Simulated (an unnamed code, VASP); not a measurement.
Two plane-wave programs on CuO

INCAR

```
  ALGO = Normal
  EDIFF = 1E-7
  ENCUT = 520
  GGA = PE
  ISIF = 2
  ISMEAR = -1
  LASPH = True
  LCHARG = False
  LREAL = False
  LWAVE = False
  NBANDS = 25
  NELM = 60
  PREC = Accurate
  SIGMA = 0.05
```

Contents of KPOINTS:

```
k-points
0
Gamma
  10 10 6
```

The input POSCAR:

```
CuO
1.0
    3.2418927181      0.0000000000      0.0000000000
   -1.6209463590      2.8075614535      0.0000000000
    0.0000000000      0.0000000000      4.5184047708
Cu O
2 2
Direct
    0.0000000000      0.0000000000      0.0000000000
    0.0000000000      0.0000000000      0.5000000000
    0.3333333333      0.6666666667      0.2500000000
    0.6666666667      0.3333333333      0.7500000000
```

The input input.yaml:

```yaml
crystal:
  lattice:
    - [3.2418927181, 0.0, 0.0]
    - [-1.620946359, 2.8075614535, 0.0]
    - [0.0, 0.0, 4.5184047708]
  atoms:
    - { symbol: Cu, position: [0.0, 0.0, 0.0] }
    - { symbol: Cu, position: [0.0, 0.0, 0.5] }
    - { symbol: O, position: [0.3333333333, 0.6666666667, 0.25] }
    - { symbol: O, position: [0.6666666667, 0.3333333333, 0.75] }
hamiltonian:
  xc: pbe
  pseudopotentials: { kind: paw }
kpoints:
  mp_grid: { grid: [10, 10, 6] }
scf:
  occupations: { method: fermi_dirac, width: 0.05 }
output:
  forces: true
  stress: true
  eigenvalues: true
  write_density: true
  write_potential: true
  elf: true
  volumetric_format: npy
```

Measurements of this composition are mostly on another form, of space group No. 15.

Alike in both runs: task single point; functional PBE; k mesh 10 × 10 × 6; occupations fermi-dirac, width 0.05 eV; no spin polarisation.

|  | VASP | unnamed code |
| --- | --- | --- |
| version | VASP 6.6.1 | unnamed code |
| potentials or method | VASP PAW PBE potentials, release 64 (Cu, O) | unnamed-code PAW |
| plane-wave cutoff (eV) | 520 | 420 |
| valence electrons in the cell | 34 | 50 |

```csv
,VASP,unnamed code,unnamed code less VASP
gap on the k mesh at the Fermi level (eV),none,none,-
pressure (GPa),-3.5,-3.7,-0.18
largest component of the traceless stress (GPa),27.10,26.91,-0.191
```

A gap of «none» marks a metal or a gap that the smearing closes. The two sets of potentials don't hold the same shells in valence.

Caveats: the run has no spin polarisation; semilocal functionals often make such compounds metallic where correlation or magnetic order opens a gap, which also shifts bond lengths; the pressure holds a Pulay correction of +0.7 GPa for the finite cutoff (unnamed code).

Run times:

- unnamed code: 4.3 s of wall time on 2 threads of an AMD EPYC (Zen 3), started by `dft run input.yaml --threads 2 --pin off --max-ram 5632MiB --backend cpu --events-out ev --progress --plain --runs-dir out`.

Each time is that of a single run on a shared host, so it is rough. A run may also have computed things that aren't shown. The unnamed code was a development build. These times show the scale of the cost.
